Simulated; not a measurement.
Runs of the program on CuTe. All rows change the cell; the cell of one of them follows. Symmetry: F-43m, No. 216, cubic system. The conventional cell has a = 6.337 Å, b = 6.337 Å, c = 6.337 Å, α = 90.00°, β = 90.00°, γ = 90.00°. Around Cu (site symmetry -43m) lie 4 Te at 2.74 Å. Te (site symmetry -43m) is surrounded by 4 Cu at 2.74 Å. The cell comes from a database or a generator and needn't be the stable form of this composition.

```tsv
level	spin	U	cutoff (eV)	hubbard projectors	double counting	gap on the mesh (eV)	pressure (GPa)	moment (μB)
PBEsol+U	collinear, ferrimagnetic start	Cu d U = 6 eV	420	ortho-atomic (the default)	fll (the default)	none	-8.6	0.00
r2SCAN+U	collinear, antiferromagnetic start	Cu d U = 7 eV	500	ortho-atomic (the default)	fll (the default)	none	-7.6	0.00
PBEsol+U	collinear, antiferromagnetic start	Cu d U = 6 eV	420	ortho-atomic (the default)	fll (the default)	none	-8.6	0.00
r2SCAN	collinear, antiferromagnetic start	-	500	-	-	none	(a)	0.00
```

Alike in all rows: task single point; potentials or basis built-in PAW; cell another cell of the same crystal, with 4 atoms; k mesh 5 × 5 × 5; smearing gaussian 0.05 eV.

Task: Estimate the missing entries.

Result: (a) -8.5.

Caveats: the magnetic or orbital state may not be the lowest; the PAW data sets come from PBE, with cores solved anew for the run's functional, which leaves a small shift of forces and pressure; the starting moments weren't kept; the U is typed as a test and isn't derived for this compound (some runs).

A k mesh can miss the band edges, and the runs leave out spin-orbit coupling on Te.

A gap of «none» marks a metal or a gap under the smearing width.

Wall time of the runs with 4 atoms in the input: PBEsol+U single point (2 runs), 20 to 33 s each; r2SCAN+U single point, 44 s; r2SCAN single point, 49 s. They ran on 2 threads of Intel Xeon at 2.7 GHz. Launch command: `dft run input.yaml --threads 2 --pin off --max-ram 5632MiB --backend cpu --events-out ev --progress --plain --runs-dir out`. The times give a sense of scale, and aren't a controlled comparison. The hosts were shared with other jobs. The program was a development build.
